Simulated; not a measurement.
Level of theory: DFT PBE, scalar-relativistic, plane waves, PAW. All cells share a 420 eV cutoff and Γ-centred k meshes spaced about 0.3 Å⁻¹ or finer (0.25 for metals, 2π included). No spin polarisation.

These are static total energies at zero pressure.

Two forms of Si2Ge2Ir were relaxed alike.

A.

```
Si Ge Ir
1.0
     5.79349    0.00000    0.00000
     0.00000    5.79349    0.00000
     0.00000    0.00000    5.04554
Si Ge Ir
4 4 2
Direct
  0.64748 0.85252 0.24916
  0.14748 0.64748 0.24916
  0.35252 0.14748 0.24916
  0.85252 0.35252 0.24916
  0.73735 0.76265 0.71894
  0.26265 0.23735 0.71894
  0.76265 0.26265 0.71894
  0.23735 0.73735 0.71894
  0.00000 0.00000 0.03380
  0.50000 0.50000 0.03380
```

B.

```
Si Ge Ir
1.0
     5.96999    0.00000    0.00000
    -2.98500    5.17017    0.00000
     0.00000    0.00000    8.40261
Si Ge Ir
6 6 3
Direct
  0.23515 0.14109 0.17039
  0.09406 0.85891 0.49628
  0.90594 0.76485 0.83705
  0.76485 0.90594 0.16295
  0.14109 0.23515 0.82961
  0.85891 0.09406 0.50372
  0.22365 0.54447 0.23063
  0.67918 0.45553 0.43604
  0.77635 0.32082 0.10270
  0.32082 0.77635 0.89730
  0.54447 0.22365 0.76937
  0.45553 0.67918 0.56396
  0.47515 0.00000 0.33333
  0.52485 0.52485 0.00000
  0.00000 0.47515 0.66667
```

Task: Which would you expect to be lower, and how large is the difference?

Result: A is lower, by 84 meV/atom. A has space group P4bm (No. 100), 16.9 Å³/atom and no gap on its mesh; B has space group P3_121 (No. 152), 17.3 Å³/atom and no gap. A holds Si–Si pairs (shortest 2.42 Å); B holds Si–Si pairs (shortest 2.43 Å) and Ge–Ge pairs (shortest 2.55 Å). In A, Si has 1 Si at 2.42 Å, 2 Ir at 2.47 Å, 1 Ge at 2.48 Å and 1 Ge at 2.77 Å; Ge is surrounded by 1 Si at 2.48 Å, 2 Ir at 2.59 Å, 1 Si at 2.77 Å and 4 Ge at 2.90 Å; around Ir lie 4 Si at 2.47 Å and 4 Ge at 2.59 Å. In B, around Si lie 2 Ir at 2.42–2.52 Å, 1 Si at 2.43 Å, 1 Ge at 2.50 Å and 1 Ge at 2.91 Å; Ge has 1 Si at 2.50 Å, 1 Ir at 2.51 Å, 1 Ge at 2.55 Å and 1 Ir at 2.69 Å; Ir is surrounded by 4 Si at 2.42–2.52 Å, 2 Ge at 2.51 Å and 2 Ge at 2.69 Å. Both come from trial cells of a structure search.

These runs have no spin–orbit coupling, which can matter for Ir. Trial moments fell under 0.15 μB along the way in P4bm and P3_121; another start might hold them. With atoms moved at random, A ended within 5 meV/atom of its own energy, in a cell of lower symmetry. Other cells relaxed within their symmetry can be saddle points.

Wall time of the runs, where recorded: PBE single point (2 runs, 10 to 15 atoms), 38 to 46 s each on one thread; PBE cell relaxation (2 runs, 10 to 15 atoms), 4.3 min each on one thread; PBE phonon run, 6.1 min on 3 threads. They ran on Intel Xeon Platinum 8375C (Ice Lake). Launch command of the longest: `dft run input.yaml --threads 3 --pin off --max-ram 7680MiB --backend cpu --events-out ev --progress --plain --runs-dir out`. The times give a sense of scale, and aren't a controlled comparison. The hosts were shared, so the times are rough. The program was a development build.
